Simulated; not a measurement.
The elements of this relaxed trial crystal are hidden behind letters.

```
lattice vectors (Å)
   4.8415   -1.5707    0.0000
   4.8415    1.5707    0.0000
  -2.7621    0.0000    6.4166
fractional positions
X 0.1025 0.1025 0.0540
X 0.9016 0.9016 0.4455
Z 0.9919 0.9919 0.2346
Z 0.9648 0.9648 0.7533
Z 0.6770 0.6770 0.2687
Z 0.3069 0.3069 0.5232
Z 0.3256 0.3256 0.2384
Z 0.4732 0.4732 0.0035
Q 0.5600 0.5600 0.5387
Q 0.6973 0.6973 0.9364
```

The calculation used DFT PBE, scalar-relativistic, plane waves, PAW. Settings of the last relaxation (10-atom cell): 420 eV, 8×8×4 k points, Gaussian smearing of 0.02 eV, no spin polarisation.

| Item | Value |
| --- | --- |
| Space group | Cm (No. 8) |
| Conventional cell | a = 9.683 Å, b = 3.141 Å, c = 6.986 Å, β = 113.3° |
| Volume per atom | 9.76 Å³ |
| Density | 6.82 g/cm³ |
| Energy over the elements | −1.062 eV/atom |
| Gap on the 8×8×4 mesh of the 10-atom cell | 3.22 eV |

Energies are uncorrected and count from the elements' standard states at the same level.

Q: X is a d-block element of period 6, Z is an s-block element of period 1 and Q is a p-block element of period 2. Which elements are they?

A: X = Hf, Z = H, Q = F, so the formula is HfH3F. Density times volume gives a mean mass of 6.82 × 9.76/1.6605 = 40.1 u per atom, and this set has 40.1 u. Around Hf on its first site lie 7 H at 1.95–2.09 Å, 2 F at 2.14 Å, 1 H at 3.09 Å and 2 Hf at 3.14 Å; H on its first site has 2 Hf at 1.95–1.99 Å and 6 H at 2.21–2.32 Å; around F on its first site lie 2 Hf at 2.11 Å, 7 H at 2.41–2.58 Å and 1 F at 2.56 Å; 7 more sites not described. Other sets within the hints have nearly the same mass, so mass alone doesn't settle it; this one was computed.

Spin–orbit coupling, which can matter for Hf, is left out. Kohn–Sham gaps at this level usually fall short of measured ones. This cell was reached by moving the atoms of another relaxed cell at random and relaxing again, last within the group found; it had no such test of its own.

Wall time of the runs with 10 atoms in the input, where recorded: PBE single point, 21 s; PBE cell relaxation (2 runs), 2 to 2.7 min each. They ran on one thread of Intel Xeon Platinum 8259CL (Skylake/Cascade Lake). Launch command: `dft run input.yaml --threads 1 --pin off --max-ram 2560MiB --backend cpu --events-out ev --progress --plain --runs-dir out`. Each time covers all that its run computed. The hosts were shared, so the times are rough. The program was a development build.
